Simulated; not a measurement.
# AgI: a single-point run

Aim: a sound single-point run of AgI. The structure is shown as the input types it. The cell is built on a prototype (rocksalt) and needn't be the phase found in nature.

Program: an electronic-structure code. Level of theory: density functional or hybrid calculation with the settings of its input, plane waves. These are calculated values, not measurements.

3 further runs of the same task are left out: 3 that didn't finish.

### Step 1. The structure to begin with

It takes space group Fm-3m (No. 225, cubic). Conventional cell: a = 6.125 Å, b = 6.125 Å, c = 6.125 Å, α = 90.00°, β = 90.00°, γ = 90.00°. Ag (site symmetry m-3m) is surrounded by 6 I at 3.06 Å. I (site symmetry m-3m) is surrounded by 6 Ag at 3.06 Å.

Coordinates:

```xyz
2
Lattice="0.0000 3.0626 3.0626 3.0626 0.0000 3.0626 3.0626 3.0626 0.0000" Properties=species:S:1:pos:R:3 pbc="T T T"
Ag    0.0000    0.0000    0.0000
I     3.0626    3.0626    3.0626
```

### Step 2. Input and run

Contents of input.yaml:

```yaml
crystal:
  lattice:
    - [0.0, 3.0625534569, 3.0625534569]
    - [3.0625534569, 0.0, 3.0625534569]
    - [3.0625534569, 3.0625534569, 0.0]
  atoms:
    - { symbol: Ag, position: [0.0, 0.0, 0.0] }
    - { symbol: I, position: [0.5, 0.5, 0.5] }
kpoints:
  mp_grid: { grid: [6, 6, 6] }
hamiltonian:
  xc: r2scan
scf:
  occupations: { method: cold, width: 4 }
  n_extra_bands: 4
output:
  forces: true
  stress: true
  eigenvalues: true
```

Run with:

```console
> dft run input.yaml --threads 4 --pin off --max-ram 3686MiB --backend cpu --events-out ev --progress --plain --runs-dir out
```

Q: Will this input give a usable result? If not, why, and what should change?

The program finished normally. Convergence says nothing about whether the input makes sense.

In the input, scf.occupations.width is 4. A smearing this wide moves electrons out of filled levels into empty ones.

The test: set scf.occupations.width to 0.05.

Timing: of two timed runs behind this (inputs of 2 atoms), the shorter needed 3.8 s of wall time and the longer 3.9 s, on 4 threads (processor not recorded). The program was a development build.
